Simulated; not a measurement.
# CaNi2As2: band edges up the ladder, part 2 of 3

Aim: the gap, band edges and levels at named points of CaNi2As2.

DFT PBE, scalar-relativistic, plane waves, PAW. Earlier steps stand in the parts before.

**4. The relaxation**

Input file input.yaml:

```yaml
crystal:
  lattice:
    - [-2.0489655842, 2.0489655842, 4.9828207174]
    - [2.0489655842, -2.0489655842, 4.9828207174]
    - [2.0489655842, 2.0489655842, -4.9828207174]
  atoms:
    - { symbol: Ca, position: [0.0, 0.0, 0.0] }
    - { symbol: Ni, position: [0.75, 0.25, 0.5] }
    - { symbol: Ni, position: [0.25, 0.75, 0.5] }
    - { symbol: As, position: [0.368075568, 0.368075568, 0.0] }
    - { symbol: As, position: [0.631924432, 0.631924432, 0.0] }
basis:
  ecutwfc: 420
kpoints:
  mp_grid: { grid: [12, 12, 12] }
hamiltonian:
  xc: pbe
scf:
  occupations: { method: gaussian, width: 0.1 }
output:
  forces: true
  stress: true
  eigenvalues: true
relax:
  adjacent_minimum: "off"
  f_tol: 0.005
  max_steps: 80
  cell: { stress_tol: 0.05 }
```

Command:

```console
$ dft run input.yaml --threads 2 --pin off --max-ram 5120MiB --backend cpu --events-out ev --progress --plain --runs-dir out
```

The log of the run:

```text
Warning: RAYON_NUM_THREADS=2 ignored (pool sized by the plan → 2); use --threads N
Engine: dft, x86_64-unknown-linux-gnu
Pseudopotentials: kind: paw
Pseudopotential: Ca, paw, valence charge 10, recommended cutoff 420 eV (normal), Ca.paw
Pseudopotential: Ni, paw, valence charge 18, recommended cutoff 420 eV (normal), Ni.paw
Pseudopotential: As, paw, valence charge 15, recommended cutoff 420 eV (normal), As.paw
Functional definition: PBE
  parameter kappa = 0.804
  parameter beta = 0.06672455060314922
  exchange = pbe_x(kappa = kappa, mu = beta*pi^2/3)
  correlation = pbe_c(beta = beta)
Crystal: 5 atoms, lattice volume = 83.677 Å³
Basis set: ecut = 420 eV, 1661 PW (Γ), exchange–correlation on 80×80×80 points (8 copies of the dense FFT grid, shifted against one another)
Bands: 46, of which v1, the nominal top of the filled ones, is band 38 counted from 1 (37 counted from 0)
Symmetry: 16 space group operations
Space group: I4/mmm (ITA 139), of the structure as read, at distance tolerance 4.4e-5 Å
k-points: 163 of 1728
Non-local potential: Ca, projectors of the file, l = 0: 3, l = 1: 2, l = 2: 2
Non-local potential: Ni, projectors of the file, l = 0: 3, l = 1: 2, l = 2: 3, l = 3: 1
Non-local potential: As, projectors of the file, l = 0: 2, l = 1: 2, l = 2: 3, l = 3: 1
PAW form: soft (Blöchl's): semilocal exchange-correlation on the pseudo side does not see the compensation charge
PAW one-centre angular grid: Ca, 110 points (default); XC on 64 Gauss nodes
PAW one-centre angular grid: Ni, 590 points (default); XC on 64 Gauss nodes
PAW one-centre angular grid: As, 590 points (default); XC on 64 Gauss nodes
Initial density: superposition of atomic densities (neutral atoms: chi_scale 0, normalization atom), corrected by the library's trained network
Initial wavefunctions: pseudopotential atomic-orbital guess
Functional: x = pbe(κ = 0.804, μ = 0.2195149727645171), c = pbe(β = 0.06672455060314922)
SCF iter   1: F=—  HF=-23211.915254 eV  |F-HF|=—  |Δ(HF+E_count)|=         —  Δρ=4.33e-3  dr2=1.63e-2  ethr=1.77e-3  ⟨swp⟩=7.1  Hψ=30159  notcnv=0  defer=22
preconditioner: auto → Kerker (q_TF=auto, 2.685 Å⁻¹)  [metal: Δε(μ)=0.002 eV  Ē_g=9.875 eV  σ=0.100 eV  W_gap=0.01  n_scr=32 (ndim 8)  ℏωp=25.0 eV  f_vac=0.000  D(μ)=2.45/eV (n_scr^D=14)]
SCF iter   2: F=—  HF=-23211.915231 eV  |F-HF|=—  |Δ(HF+E_count)|=   2.28e-5  Δρ=1.29e-3  dr2=1.25e-3  ethr=2.14e-5  ⟨swp⟩=2.0  Hψ=10670  notcnv=0  defer=43
SCF iter   3: F=—  HF=-23211.915090 eV  |F-HF|=—  |Δ(HF+E_count)|=   1.41e-4  Δρ=6.70e-4  dr2=5.96e-4  ethr=1.65e-6  ⟨swp⟩=2.0  Hψ=10465  notcnv=0  defer=43
SCF iter   4: F=—  HF=-23211.915043 eV  |F-HF|=—  |Δ(HF+E_count)|=   4.63e-5  Δρ=2.15e-4  dr2=7.10e-5  ethr=7.84e-7  ⟨swp⟩=2.0  Hψ=8416  notcnv=0  defer=43
SCF iter   5: F=—  HF=-23211.915035 eV  |F-HF|=—  |Δ(HF+E_count)|=   8.76e-6  Δρ=5.49e-5  dr2=2.36e-6  ethr=9.34e-8  ⟨swp⟩=2.0  Hψ=9434  notcnv=0  defer=43
SCF iter   6: F=—  HF=-23211.915034 eV  |F-HF|=—  |Δ(HF+E_count)|=   4.43e-7  Δρ=2.43e-5  dr2=5.01e-7  ethr=3.11e-9  ⟨swp⟩=2.0  Hψ=11466  notcnv=0  defer=43
SCF iter   7: F=-23211.915034 eV  HF=-23211.915034 eV  |F-HF|=1.74e-9  |Δ(HF+E_count)|=   4.72e-8  Δρ=8.73e-6  dr2=6.59e-8  ethr=1.32e-10  ⟨swp⟩=7.1  Hψ=35988  notcnv=0
SCF 1 converged in 7 iterations: F = -23211.915034 eV  dr2 = 6.59e-8
relax step   1: F+E_penalty+E_count = -23211.91503408 eV  Δ(F+E_penalty+E_count) = +0.000e0 eV  max|allowed force component| = 1.744e-2 eV/Å  Δτ_max = 0.0000 Å  P = +0.319 GPa  Ω = 83.677 Å³  (7 SCF iters, dr2 threshold 1.00e-7 eV, accepted)
Crystal: 5 atoms, lattice volume = 83.903 Å³
Basis set: ecut = 420 eV, 1669 PW (Γ), exchange–correlation on 80×80×80 points (8 copies of the dense FFT grid, shifted against one another)
Initial density: handed on by an earlier stage of this run
Initial wavefunctions: those handed on with the density
iter 1 solved again at ethr=3.80e-7 eV; its pass at ethr=3.10e-3 eV (dr2=2.89e-4 eV) is discarded
SCF iter   1: F=—  HF=-23211.915573 eV  |F-HF|=—  |Δ(HF+E_count)|=         —  Δρ=4.82e-4  dr2=2.87e-4  ethr=3.80e-7  ⟨swp⟩=2.0  Hψ=31213  notcnv=0
preconditioner: auto → Kerker (q_TF=auto, 2.684 Å⁻¹)  [metal: Δε(μ)=0.017 eV  Ē_g=9.849 eV  σ=0.100 eV  W_gap=0.09  n_scr=32 (ndim 8)  ℏωp=25.0 eV  f_vac=0.000  D(μ)=2.46/eV (n_scr^D=14)]
SCF iter   2: F=—  HF=-23211.915545 eV  |F-HF|=—  |Δ(HF+E_count)|=   2.88e-5  Δρ=2.20e-4  dr2=8.90e-5  ethr=3.77e-7  ⟨swp⟩=1.0  Hψ=7498  notcnv=0
SCF iter   3: F=—  HF=-23211.915527 eV  |F-HF|=—  |Δ(HF+E_count)|=   1.77e-5  Δρ=1.06e-4  dr2=1.35e-5  ethr=1.17e-7  ⟨swp⟩=2.0  Hψ=9293  notcnv=0
SCF iter   4: F=—  HF=-23211.915525 eV  |F-HF|=—  |Δ(HF+E_count)|=   2.31e-6  Δρ=2.97e-5  dr2=7.74e-7  ethr=1.78e-8  ⟨swp⟩=2.0  Hψ=9834  notcnv=0
iter 5 did not close the SCF: its close was put off for the readings that it lacked (scf_convergence_deferred on its scf_iter line)
SCF iter   5: F=-23211.915524 eV  HF=-23211.915524 eV  |F-HF|=1.06e-7  |Δ(HF+E_count)|=   1.41e-7  Δρ=9.54e-6  dr2=9.63e-8  ethr=1.02e-9  ⟨swp⟩=2.0  Hψ=11686  notcnv=0
SCF iter   6: F=-23211.915524 eV  HF=-23211.915524 eV  |F-HF|=1.09e-8  |Δ(HF+E_count)|=   3.60e-8  Δρ=5.35e-6  dr2=3.22e-8  ethr=1.27e-10  ⟨swp⟩=2.2  Hψ=24853  notcnv=0
SCF 2 converged in 6 iterations: F = -23211.915524 eV  dr2 = 3.22e-8
relax step   2: F+E_penalty+E_count = -23211.91552439 eV  Δ(F+E_penalty+E_count) = -4.903e-4 eV  max|allowed force component| = 1.210e-2 eV/Å  Δτ_max = 0.0000 Å  P = +0.081 GPa  Ω = 83.903 Å³  energy of the carried Pulay correction = -4.430e-5 eV  (6 SCF iters, dr2 threshold 5.00e-7 eV, accepted)
Crystal: 5 atoms, lattice volume = 83.959 Å³
iter 1 solved again at ethr=7.01e-8 eV; its pass at ethr=3.10e-3 eV (dr2=5.33e-5 eV) is discarded
SCF iter   1: F=—  HF=-23211.915592 eV  |F-HF|=—  |Δ(HF+E_count)|=         —  Δρ=2.32e-4  dr2=5.32e-5  ethr=7.01e-8  ⟨swp⟩=2.0  Hψ=30483  notcnv=0
preconditioner: auto → Kerker (q_TF=auto, 2.683 Å⁻¹)  [metal: Δε(μ)=0.018 eV  Ē_g=9.845 eV  σ=0.100 eV  W_gap=0.10  n_scr=32 (ndim 8)  ℏωp=25.0 eV  f_vac=0.000  D(μ)=2.46/eV (n_scr^D=14)]
SCF iter   2: F=—  HF=-23211.915588 eV  |F-HF|=—  |Δ(HF+E_count)|=   3.68e-6  Δρ=1.08e-4  dr2=1.75e-5  ethr=7.00e-8  ⟨swp⟩=1.0  Hψ=7498  notcnv=0
SCF iter   3: F=—  HF=-23211.915585 eV  |F-HF|=—  |Δ(HF+E_count)|=   3.15e-6  Δρ=5.00e-5  dr2=3.30e-6  ethr=2.31e-8  ⟨swp⟩=2.0  Hψ=8695  notcnv=0
SCF iter   4: F=—  HF=-23211.915584 eV  |F-HF|=—  |Δ(HF+E_count)|=   4.79e-7  Δρ=1.83e-5  dr2=2.81e-7  ethr=4.34e-9  ⟨swp⟩=2.0  Hψ=8802  notcnv=0
iter 5 did not close the SCF: its close was put off for the readings that it lacked (scf_convergence_deferred on its scf_iter line)
SCF iter   5: F=-23211.915584 eV  HF=-23211.915584 eV  |F-HF|=5.72e-9  |Δ(HF+E_count)|=   5.32e-8  Δρ=3.66e-6  dr2=1.99e-8  ethr=3.70e-10  ⟨swp⟩=2.0  Hψ=11956  notcnv=0
SCF iter   6: F=-23211.915584 eV  HF=-23211.915584 eV  |F-HF|=4.01e-9  |Δ(HF+E_count)|=  6.69e-10  Δρ=1.60e-6  dr2=3.48e-9  ethr=2.61e-11  ⟨swp⟩=2.3  Hψ=25380  notcnv=0
SCF 3 converged in 6 iterations: F = -23211.915584 eV  dr2 = 3.48e-9
relax step   3: F+E_penalty+E_count = -23211.91558419 eV  Δ(F+E_penalty+E_count) = -5.981e-5 eV  max|allowed force component| = 2.887e-4 eV/Å  Δτ_max = 0.0013 Å  P = +0.004 GPa  Ω = 83.959 Å³  energy of the carried Pulay correction = -5.505e-5 eV  (6 SCF iters, dr2 threshold 6.36e-8 eV, accepted)
Initial wavefunctions: pseudopotential atomic-orbital guess (no wavefunctions were taken with the density)
iter 1 solved again at ethr=2.71e-6 eV; its pass at ethr=3.10e-3 eV (dr2=2.06e-3 eV) is discarded
SCF iter   1: F=—  HF=-23211.915467 eV  |F-HF|=—  |Δ(HF+E_count)|=         —  Δρ=1.72e-4  dr2=5.26e-7  ethr=2.71e-6  ⟨swp⟩=2.0  Hψ=44944  notcnv=0
eigensolver tolerance schedule: the retry pair's looser diagonalisation over-reported the residual by 3918.72 of it (diagonalisation noise at an unbounded share of the residual, at the tolerance the schedule requests for it); recorded, not acted on — ethr = c·dr2/N_el stays at c = 1.0e-1
preconditioner: auto → Kerker (q_TF=auto, 2.683 Å⁻¹)  [metal: Δε(μ)=0.018 eV  Ē_g=9.846 eV  σ=0.100 eV  W_gap=0.10  n_scr=32 (ndim 8)  ℏωp=25.0 eV  f_vac=0.000  D(μ)=2.46/eV (n_scr^D=14)]
SCF iter   2: F=—  HF=-23211.915592 eV  |F-HF|=—  |Δ(HF+E_count)|=   1.25e-4  Δρ=8.76e-5  dr2=1.35e-7  ethr=6.92e-10  ⟨swp⟩=2.4  Hψ=14073  notcnv=0
SCF iter   3: F=—  HF=-23211.915635 eV  |F-HF|=—  |Δ(HF+E_count)|=   4.31e-5  Δρ=3.25e-6  dr2=2.15e-9  ethr=1.77e-10  ⟨swp⟩=2.0  Hψ=10068  notcnv=0
SCF iter   4: F=—  HF=-23211.915635 eV  |F-HF|=—  |Δ(HF+E_count)|=   4.05e-8  Δρ=5.22e-7  dr2=5.30e-10  ethr=2.82e-12  ⟨swp⟩=2.0  Hψ=13374  notcnv=0
SCF iter   5: F=—  HF=-23211.915635 eV  |F-HF|=—  |Δ(HF+E_count)|=  2.51e-10  Δρ=3.09e-7  dr2=2.16e-10  ethr=1.00e-12  ⟨swp⟩=1.0  Hψ=7500  notcnv=0
SCF iter   6: F=-23211.915635 eV  HF=-23211.915635 eV  |F-HF|=2.91e-11  |Δ(HF+E_count)|=  1.82e-11  Δρ=2.01e-7  dr2=2.02e-11  ethr=1.00e-12  ⟨swp⟩=3.2  Hψ=28068  notcnv=0
SCF 4 converged in 6 iterations: F = -23211.915635 eV  dr2 = 2.02e-11
relax step   4: F+E_penalty+E_count = -23211.91563520 eV  Δ(F+E_penalty+E_count) = -5.101e-5 eV  max|allowed force component| = 2.896e-4 eV/Å  Δτ_max = 0.0000 Å  P = +0.004 GPa  Ω = 83.959 Å³  stress off target by 5.14e-3 GPa  SCF on the basis re-selected at this cell (its energy is not comparable with the rows above)  (6 SCF iters)
basis re-selected at this cell: Δ(F+E_penalty+E_count) = -5.101e-5 eV, ΔP = -0.000 GPa vs the last step (what re-selecting the basis moved, of the pressure what is left beyond the Pulay correction that the steps carried, after the strain that the cell walked since its last selection, with what the two solves' SCF thresholds leave and, on support functions, any second-order correction that the steps lacked; it is no measure of the basis error at this ecutwfc). This SCF's stress stands 5.14e-3 GPa from its target on what of the cell is left free (relax.cell.stress_tol is 5.00e-2 GPa) and its largest allowed force component is 2.90e-4 eV/Å (relax.f_tol is 5.00e-3 eV/Å): within both
SCF converged after 6 iterations
Free energy (F): -23211.915635 eV
Harris-Foulkes:  -23211.915635 eV  (|F-HF|=2.91e-11)
Internal energy: -23211.903327 eV  (E = F + TS)
E sigma→0 (E₀):  -23211.909481 eV
Entropy (-TS):   -0.012308 eV (-2.462 meV/atom)
Fermi energy:    13.199559 eV
--- Per-component energies (eV) ---
  E_band       = -1224.090746
  E_kinetic    = 1056.793224
  E_local      = -13210.816133  (includes V_loc(G=0)·N_el)
  E_nonlocal   = 6.344812
  E_hartree    = 6074.141317
  E_xc         = -466.775546
  E_vxc        = -550.683582  (∫ρ·V_xc dr)
  E_paw        = -7800.908712  (= ΣΔE_a)
  E_vpaw       = -674.012176  (= ΣTr[D̂ρ^β])
  E_aug_tail   = 0.000929  (compensation charges beyond the density's cutoff)
  E_ewald      = -8870.683218
  E_smearing   = -0.012308  (= −TS)
  E_closure    = 0.000000  (closes the sum)
  Σ components = -23211.915635   (vs F -23211.915635, Δ=0.00e0)
--- Forces (eV/Å), atoms counted from 1 ---
  atom   1  Ca    -0.00000000     0.00000000     0.00000000
  atom   2  Ni     0.00000000     0.00000000     0.00000000
  atom   3  Ni     0.00000000     0.00000000     0.00000000
  atom   4  As     0.00000000    -0.00000000     0.00028961
  atom   5  As     0.00000000    -0.00000000    -0.00028961
  max |Σ_I F_I| component: 3.90e-18 eV/Å
--- Stress (GPa, compression-positive) ---
        0.005136       0.000000       0.000000
        0.000000       0.005136       0.000000
        0.000000      -0.000000       0.001432
  P = ⅓ Tr σ = 0.0039 GPa (0.039 kbar)
--- Band table (eV; the first three rows and the last of 163) ---
  k-point 0: bands = ["-89.9084", "-89.9057", "-50.3493", "-50.3455", "-50.3315", "-50.3315", "-50.3119", "-50.3119", "-27.7593", "-22.8016", "-22.7653", "-22.7653", "-22.7475", "-22.7475", "-22.7418", "-22.6932", "-22.6925", "-22.6845", "-22.6806", "-8.7971", "-8.7971", "-8.7828", "-0.1584", "2.8451", "6.9237", "9.3410", "9.3410", "10.0202", "10.0534", "10.0534", "10.4419", "11.5491", "11.5881", "11.8361", "11.9664", "11.9664", "12.3868", "13.8663", "14.0052", "14.0052", "15.5927", "16.2411", "16.4265", "16.8471", "17.5785", "18.2113"]
  k-point 1: bands = ["-89.9083", "-89.9058", "-50.3491", "-50.3456", "-50.3317", "-50.3301", "-50.3134", "-50.3118", "-27.7589", "-22.8016", "-22.7655", "-22.7653", "-22.7475", "-22.7474", "-22.7417", "-22.6932", "-22.6923", "-22.6845", "-22.6807", "-8.8024", "-8.8006", "-8.7818", "-0.0761", "2.8291", "6.9920", "9.1469", "9.3335", "9.7997", "10.0620", "10.0912", "10.4882", "11.5245", "11.5830", "11.7808", "11.8254", "11.9106", "12.5001", "13.2437", "13.6550", "14.8244", "16.0228", "16.2096", "16.9025", "17.1491", "17.5959", "18.2197"]
  k-point 2: bands = ["-89.9081", "-89.9061", "-50.3488", "-50.3459", "-50.3321", "-50.3262", "-50.3174", "-50.3115", "-27.7578", "-22.8016", "-22.7660", "-22.7654", "-22.7478", "-22.7471", "-22.7416", "-22.6930", "-22.6919", "-22.6844", "-22.6809", "-8.8155", "-8.8100", "-8.7790", "0.1511", "2.7897", "7.1360", "8.7661", "9.1960", "9.3112", "10.1507", "10.2048", "10.5842", "11.4825", "11.5331", "11.6494", "11.6624", "11.7747", "12.5947", "12.7464", "13.2237", "15.8439", "16.2638", "16.3782", "17.4815", "17.5073", "17.9958", "18.1987"]
  k-point 162: bands = ["-89.9084", "-89.9057", "-50.3493", "-50.3455", "-50.3315", "-50.3315", "-50.3119", "-50.3119", "-27.7592", "-22.8023", "-22.7670", "-22.7670", "-22.7457", "-22.7457", "-22.7410", "-22.6945", "-22.6912", "-22.6827", "-22.6825", "-8.7974", "-8.7974", "-8.7932", "0.9023", "1.0763", "8.0444", "9.5569", "9.5569", "9.6287", "9.6287", "10.2316", "10.4606", "11.1431", "11.8392", "12.0096", "12.0096", "12.3868", "13.2605", "13.7860", "14.1607", "15.0520", "15.3003", "15.3003", "16.7733", "17.0590", "17.4923", "17.4923"]
--- Relaxed structure (3 steps of the walk, 3 accepted, 1 SCFs on fresh bases) ---
  F+E_penalty+E_count = -23211.91563520 eV   max|allowed force component| = 2.896e-4 eV/Å   (the final SCF, on the basis selected at the relaxed cell)
  cell:  # Å, volume = 83.9586 Å³
    - [-2.047700484291522, 2.047700484291522, 5.0057863040523305]
    - [2.047700484291522, -2.047700484291522, 5.0057863040523305]
    - [2.047700484291522, 2.047700484291522, -5.0057863040523305]
  atoms:
    - { symbol: Ca, position: [8.737519561327628e-21, 8.7375195613276e-21, -2.114892708929123e-35] }
    - { symbol: Ni, position: [0.7500000000000001, 0.24999999999999994, 0.5000000000000001] }
    - { symbol: Ni, position: [0.24999999999999994, 0.7500000000000001, 0.5000000000000001] }
    - { symbol: As, position: [0.3682043084413763, 0.3682043084413763, -4.1002990699122865e-35] }
    - { symbol: As, position: [0.6317956915586239, 0.6317956915586239, -4.5119456608343214e-35] }
```

Wall time 52 s (2 threads of Intel Xeon Platinum 8488C (Sapphire Rapids), shared host); peak memory 0.81 GiB.

Relaxation path:

| step | energy from step 1 (eV/cell) | largest force component (eV/Å) | pressure (GPa) | volume (Å³) |
| --- | --- | --- | --- | --- |
| 1 | 0.0000 | 0.0174 | 0.32 | 83.68 |
| 2 | -0.0005 | 0.0121 | 0.08 | 83.90 |
| 3 | -0.0005 | 0.0003 | 0.00 | 83.96 |
| 4 | -0.0006 | 0.0003 | 0.00 | 83.96 |

Step 1 is the start. Step 4 repeats the geometry before it on a plane-wave basis chosen anew for that cell, so its energy need not be comparable with the rows above.

Lengths and angles in the start's conventional setting:

|  | before | after | change |
| --- | --- | --- | --- |
| a (Å) | 4.098 | 4.095 | -0.1 % |
| b (Å) | 4.098 | 4.095 | -0.1 % |
| c (Å) | 9.966 | 10.012 | +0.5 % |
| volume (Å³/atom) | 16.74 | 16.79 | +0.3 % |
| shortest distance (Å) | 2.363 | 2.365 | +0.1 % |
| space group (0.01 Å) | I4/mmm | I4/mmm | same |

The run keeps the 16 symmetry operations of the start, so it could not have lowered the symmetry.

[end of part 2 of 3]
